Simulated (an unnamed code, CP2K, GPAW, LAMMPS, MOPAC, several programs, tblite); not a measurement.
**ZnHgTe2 (ordering on zincblende) from semi-empirical methods to plane-wave DFT**

ZnHgTe2, ordered on the zincblende lattice (R3m) with 4 atoms a cell, relaxed with r2SCAN in the unnamed code, was computed with several methods. The symmetry is R3m (No. 160, trigonal); a = 4.480 Å, c = 22.034 Å in the conventional setting, 31.92 Å³ an atom. Zn has 4 Te at 2.64–2.71 Å; Hg has 4 Te at 2.81–2.82 Å; Te has 3 Zn at 2.71 Å and 1 Hg at 2.82 Å; Te has 1 Zn at 2.64 Å and 3 Hg at 2.81 Å. (Calculated; spin-unpolarised; the phase may be known or hypothetical.)

```
Zn Hg Te
1.0
     2.24017    1.29336    7.34482
    -2.24017    1.29336    7.34482
     0.00000   -2.58673    7.34482
Zn Hg Te
1 1 2
Direct
  0.00089 0.00089 0.00089
  0.49800 0.49800 0.49800
  0.37014 0.37014 0.37014
  0.88097 0.88097 0.88097
```

Gaps and times are for a single point on this cell; volume and bulk modulus come from each method's own relaxation or energy curve at fixed shape, which is too stiff where a cell has free coordinates or axes. Times are rough, from shared hosts (Arm Neoverse V1), and each method has its own mesh and cell size. A double dagger marks a value from a curve with shape and coordinates held. PM6 (MOPAC), PM7 (MOPAC), GFN1-xTB (tblite), GFN2-xTB (tblite) treat a cluster of cells at its zone centre, which samples few k points: where these miss a band edge, the gap comes out too large for that reason alone. Gaps from k meshes are read at a limited set of points (mesh, symmetry points, PBE's band edges), so each method's own least gap may be somewhat smaller. Force fields have no electrons; where one was fitted to this phase, its volume and modulus reflect the fit. xTB and the PM methods were fitted mostly to molecules, and can miss a solid's gap by electronvolts. Minimal bases can be far off for gaps. d marks a direct gap, i an indirect one (no mark: not told apart), a dash a value that wasn't computed or didn't pass its checks.

```tsv
method	kind	gap (eV)	own volume (Å³/atom)	bulk modulus (GPa)	atoms computed	processor time
CdTeZnSeHgS0.sw (LAMMPS)	force field	–	30.88	49‡	4	–
PM7 (MOPAC)	semi-empirical	9.04	–	–	108	–
PM6 (MOPAC)	semi-empirical	7.36	–	–	108	–
GFN1-xTB (tblite)	tight binding	1.03	32.26‡	46‡	108	–
light PBE (260 eV and a coarse mesh)	light plane-wave	0	–	–	4	5.3 s
GFN2-xTB (tblite)	tight binding	1.18	–	–	108	–
PBE/single zeta (GPAW)	small basis	0	–	–	4	–
PBE	semilocal	0	33.05	38‡	4	20 s
PBE/SZV (CP2K)	small basis	0.46 d	34.67‡	42‡	4	–
r2SCAN	semilocal	0.36 d	31.92	45‡	4	41 s
PBE/DZVP (CP2K)	small basis	0.14 d	33.56‡	40‡	4	–
```

Against r2SCAN (0.36 eV) and with closed or daggered gaps left aside, the nearest gap at the points sampled is that of PBE/SZV (CP2K) (+0.10 eV) and the farthest that of PM7 (MOPAC) (+8.68 eV). r2SCAN is only a yardstick of convenience: semilocal gaps usually lie below measured ones, which GLLB-SC and hybrids aim to mend.

Volumes against r2SCAN's: CdTeZnSeHgS0.sw (LAMMPS) -3.3 %, PBE +3.5 %.

With PBE the bands overlap or touch, or nearly. Semilocal functionals can close a real gap, so this doesn't show a metal; small gaps of other methods may in turn close between the points read or with spin-orbit coupling, and the solid may be a semimetal.

Spin-orbit coupling is left out; in compounds of Pb, Bi, Tl or Hg it can lower a gap by up to about 1 eV, split its edges or invert the bands.
